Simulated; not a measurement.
Level of theory: DFT PBE, scalar-relativistic, plane waves, PAW. All cells share a 420 eV cutoff and Γ-centred k meshes spaced about 0.3 Å⁻¹ or finer (0.25 for metals, 2π included). No spin polarisation in the final relaxations.

These are static total energies at zero pressure. All come from trial cells, and lower structures may exist.

Problem. Order these relaxed structures of TaF by energy, lowest first, with the energy over the lowest of them.
1.

Space group C2/m (No. 12). a = 4.894 Å, b = 3.059 Å, c = 8.647 Å, α = 90.00°, β = 100.53°, γ = 90.00°
| atom | site | symmetry | x | y | z |
| --- | --- | --- | --- | --- | --- |
| Ta | 4i | m | 0.3229 | 0.5000 | 0.1401 |
| F | 4i | m | 0.7191 | 0.5000 | 0.3103 |

2.

Space group R-3m:H (No. 166). a = 2.890 Å, b = 2.890 Å, c = 26.121 Å, α = 90.00°, β = 90.00°, γ = 120.00°
```tsv
atom	site	symmetry	x	y	z
Ta	6c	3m	0.0000	0.0000	0.7844
F	6c	3m	0.6667	0.3333	0.7278
```

Solution. 1 (0 meV/atom), 2 (92 meV/atom). Forms: 1 C2/m; 2 R-3m. Counting F atoms around Ta (those within 1.25 times the shortest such distance or 1.15 times the sum of covalent radii): cell 1 has Ta 3; cell 2 has Ta 3.

No dispersion correction is applied, so the spacing and binding between layers, chains or molecules are poorly described (C2/m, R-3m), and this can change margins and order among such cells. These runs have no spin–orbit coupling, which can matter for Ta. Cells relaxed within their symmetry can be saddle points. Some types were kept out of the candidates beforehand, so the set may lack a known form.

Run times: 4 of the runs behind this (PBE cell relaxation; inputs of 4 atoms) took 47 s to 6.9 min of wall time each, on one thread of Arm Neoverse V2. Launch command: `dft run input.yaml --threads 1 --pin off --max-ram 2560MiB --backend cpu --events-out ev --progress --plain --runs-dir out`. The hosts were shared, and the program was a development build.
